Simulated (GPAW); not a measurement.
Runs of GPAW 26.7.0 on CuO. The structure is tetragonal, space group P4_2/mmc (No. 131). Conventional cell: a = 3.422 Å, b = 3.422 Å, c = 4.260 Å, α = 90.00°, β = 90.00°, γ = 90.00°. Cu (site symmetry mmm) is surrounded by 4 O at 2.02 Å. Around O (site symmetry -4m2) lie 4 Cu at 2.02 Å and 2 O at 2.13 Å. Measurements of this composition are mostly on another form, of space group No. 15.

```tsv
level	U	gap on the mesh (eV)	pressure (GPa)
r2SCAN+U	Cu d U = 2 eV	none	-6.2
r2SCAN+U	Cu d U = 5 eV	none	(a)
r2SCAN+U	Cu d U = 1 eV	none	(b)
r2SCAN+U	Cu d U = 8 eV	none	-5.2
r2SCAN	-	none	-6.5
r2SCAN+U	Cu d U = 3 eV	none	-6.1
r2SCAN+U	Cu d U = 4 eV	none	-5.9
r2SCAN+U	Cu d U = 6 eV	none	-5.6
```

Alike in all rows: task single point; potentials or basis GPAW PAW data sets (gpaw-data 1.2.1), pw; no spin polarisation; cell as given; k mesh 6 × 6 × 5; cutoff (eV) 800; smearing fermi-dirac 0.05 eV.

Task: Fill in the values left out.

Result: (a) -5.7; (b) -6.3.

Caveats: with this Cu data set, volumes or pressures lay over 1.5 % or 2 GPa off other programs in two to four cells of ten; the PAW data sets were made with another functional, which shifts forces and pressure a little; the run has no spin polarisation; U without spin polarisation on a metal has little footing (some runs); semilocal functionals often make such compounds metallic where correlation or magnetic order opens a gap, which also shifts bond lengths (some runs).

A gap of «none» marks a metal or a gap under the smearing width.

Timing: 3 of the runs behind this (r2SCAN+U single point; inputs of 4 atoms) took 4.7 to 4.8 min of wall time each, on one thread of Arm Neoverse V1. The hosts were shared with other jobs, which can slow a run.
